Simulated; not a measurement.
**AlP (wurtzite) under strain**

AlP (wurtzite), relaxed with r2SCAN in a plane-wave code. It is hexagonal, P6_3mc (No. 186); a = 3.867 Å, c = 6.352 Å in the conventional setting, 20.56 Å³ an atom. Around Al lie 4 P at 2.37–2.38 Å; around P lie 4 Al at 2.37–2.38 Å.

The axes x, y and z are those of this cell:
```yaml
crystal:
  lattice:
    - [3.86657, 0.00000, 0.00000]
    - [-1.93328, 3.34855, 0.00000]
    - [0.00000, 0.00000, 6.35211]
  atoms:
    - { symbol: Al, position: [0.33333, 0.66667, 0.00016] }
    - { symbol: Al, position: [0.66667, 0.33333, 0.50016] }
    - { symbol: P, position: [0.33333, 0.66667, 0.37484] }
    - { symbol: P, position: [0.66667, 0.33333, 0.87484] }
```

Unstrained: PBE gives an indirect gap of 1.951 eV, from Γ to M; the least direct gap is 2.409 eV at Γ. With r2SCAN the valence top lies at Γ and the conduction bottom at M, 2.300 eV higher; the smallest vertical gap, at Γ, is 2.912 eV. With HSE06 the valence top lies at Γ and the conduction bottom at M, 2.668 eV higher; the smallest vertical gap, at Γ, is 3.226 eV. Meshes: PBE 12×12×4, r2SCAN 12×12×4, HSE06 6×6×4. Strains are changes of length per length. After each strain the atoms were relaxed again with r2SCAN within the symmetry that the strain leaves, so tilts or polar shifts that break it weren't tested; points keep the names that they have in the unstrained zone. All values are calculated for a non-magnetic cell, which may be hypothetical.

Changes of the least gap in eV (an overlap counts as a negative gap):
```
                                                      strain  volume change (%)  space group     PBE  r2SCAN   HSE06  energy rise, r2SCAN (meV/atom)
                                     uniaxial -0.5 % along z               -0.5       P6_3mc  -0.017  -0.017  -0.017                             0.3
epitaxial +0.5 % in the xy plane, free normal strain -0.22 %               +0.8       P6_3mc  -0.011  -0.013  -0.012                             0.7
                                     uniaxial +1.5 % along x               +1.5       Cmc2_1  -0.152  -0.163  -0.160                             2.3
                            isotropic +2.5 % on every length               +7.7       P6_3mc  +0.058  +0.046  +0.050                            30.1
```

Uniaxial -0.5 % along z, other directions held. HSE06: the gap goes from 2.668 to 2.651 eV (-0.017 eV); with r2SCAN the top three valence levels at Γ, grouped 2+1 from the top over 126 meV, become 2+1 over 86 meV. Stress change with r2SCAN, compression positive: xx +0.22, yy +0.22, zz +0.94 GPa.

Epitaxial +0.5 % in the xy plane, free normal strain -0.22 %. HSE06: the gap goes from 2.668 to 2.656 eV (-0.012 eV); with r2SCAN the top three valence levels at Γ, grouped 2+1 from the top over 126 meV, become 2+1 over 67 meV. Stress change with r2SCAN, compression positive: xx -1.02, yy -1.02, zz -0.02 GPa.

Uniaxial +1.5 % along x, other directions held. HSE06: the gap goes from 2.668 to 2.508 eV (-0.160 eV); with r2SCAN the top three valence levels at Γ, grouped 2+1 from the top over 126 meV, become 1+1+1 over 110 meV. Stress change with r2SCAN, compression positive: xx -2.39, yy -0.89, zz -0.64 GPa.

Isotropic +2.5 % on every length. HSE06: the gap goes from 2.668 to 2.718 eV (+0.050 eV); with r2SCAN the top three valence levels at Γ, grouped 2+1 from the top over 126 meV, become 2+1 over 107 meV. Stress change with r2SCAN, compression positive: xx -5.72, yy -5.72, zz -5.81 GPa. For HSE06, dE_g/d ln V = 0.7 eV over this step.

The meshes of the hybrids are coarse, so their gaps aren't converged to the digits shown.

The splittings at Γ are without spin-orbit coupling, which regroups them where it is of like size or larger.

Wall times with 4 atoms in the input: PBE single point (5 runs), 8.8 to 22 s each; r2SCAN single point (5 runs), 19 to 40 s each; HSE06 single point (5 runs), 3.6 to 8.5 min each. They ran on 2 threads (processor not recorded). Each time covers all that its run computed. The program was a development build.
